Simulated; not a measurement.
# Be3NiS4: start and end of a relaxation

Recipe of this trial structure of Be3NiS4: species swapped into a database cell of Ga4BiAs3 (P-43m, No. 215), with S on the Ga sites, Ni on the Bi sites and Be on the As sites. Its size is a rough estimate.

start.cif

```cif
data_structure
_symmetry_space_group_name_H-M 'P 1'
_symmetry_Int_Tables_number 1
_cell_length_a 5.3085
_cell_length_b 5.3085
_cell_length_c 5.3085
_cell_angle_alpha 90.000
_cell_angle_beta 90.000
_cell_angle_gamma 90.000
_cell_volume 149.60
loop_
_atom_site_label
_atom_site_type_symbol
_atom_site_fract_x
_atom_site_fract_y
_atom_site_fract_z
_atom_site_occupancy
Be1 Be 0.50000 0.50000 0.00000 1
Be2 Be 0.50000 0.00000 0.50000 1
Be3 Be 0.00000 0.50000 0.50000 1
Ni1 Ni 0.00000 0.00000 0.00000 1
S1 S 0.26072 0.26072 0.26072 1
S2 S 0.26072 0.73928 0.73928 1
S3 S 0.73928 0.26072 0.73928 1
S4 S 0.73928 0.73928 0.26072 1
```

These are results of DFT PBE, scalar-relativistic, plane waves, PAW, not measurements. Cutoff 420 eV, Gaussian smearing, Γ-centred meshes. Cell and atoms relax first on a coarse mesh, the cell is then made exact in the group found at 0.06 to 0.08 Å, and last on a converged mesh; the steps can't lower the symmetry of their start. Collinear spin, starting moments Ni 2.0 μB.

end.cif

```cif
data_structure
_symmetry_space_group_name_H-M 'P 1'
_symmetry_Int_Tables_number 1
_cell_length_a 4.9587
_cell_length_b 4.9587
_cell_length_c 4.9587
_cell_angle_alpha 90.000
_cell_angle_beta 90.000
_cell_angle_gamma 90.000
_cell_volume 121.93
loop_
_atom_site_label
_atom_site_type_symbol
_atom_site_fract_x
_atom_site_fract_y
_atom_site_fract_z
_atom_site_occupancy
Be1 Be 0.50000 0.50000 0.00000 1
Be2 Be 0.50000 0.00000 0.50000 1
Be3 Be 0.00000 0.50000 0.50000 1
Ni1 Ni 0.00000 0.00000 0.00000 1
S1 S 0.25944 0.25944 0.25944 1
S2 S 0.25944 0.74056 0.74056 1
S3 S 0.74056 0.25944 0.74056 1
S4 S 0.74056 0.74056 0.25944 1
```

The symmetry stays P-43m (No. 215). The volume per atom shrinks by 18.5 %, from 18.7 to 15.2 Å³. The shortest distance goes from 2.27 Å (Be–S) to 2.12 Å (Be–S).

```yaml
Volume_per_atom: 15.24 Å³
Density: 2.91 g/cm³
Formation_energy: −0.78 eV/atom
Gap_on_the_6×6×6_mesh_of_the_8-atom_cell: 0 eV (a metal)
Net_moment_per_atom: 0.25 μB
Moment_by_site: Ni 1.2 μB
```

Formation energies are uncorrected and refer to the elements' standard structures at the same level. A negative formation energy is needed for stability but isn't enough: competing phases decide.

The last run used collinear spin and Gaussian smearing of 0.10 eV. No Hubbard U is applied to the 3d shell of Ni. The reference form of S is held partly by dispersion forces, which this level lacks. The magnetic state reached may not be the lowest. A later test with randomly moved atoms came back to the same energy, though modes that don't fit the test's cell weren't probed.

Time and hardware: of two of the runs behind this (PBE cell relaxation; inputs of 8 atoms), the shorter needed 9.2 s of wall time and the longer 28 s, on one thread of Intel Xeon 6975P-C (Granite Rapids). Launch command: `dft run input.yaml --threads 1 --pin off --max-ram 2560MiB --backend cpu --events-out ev --progress --plain --runs-dir out`. The hosts were shared, so the times are rough. The program was a development build.
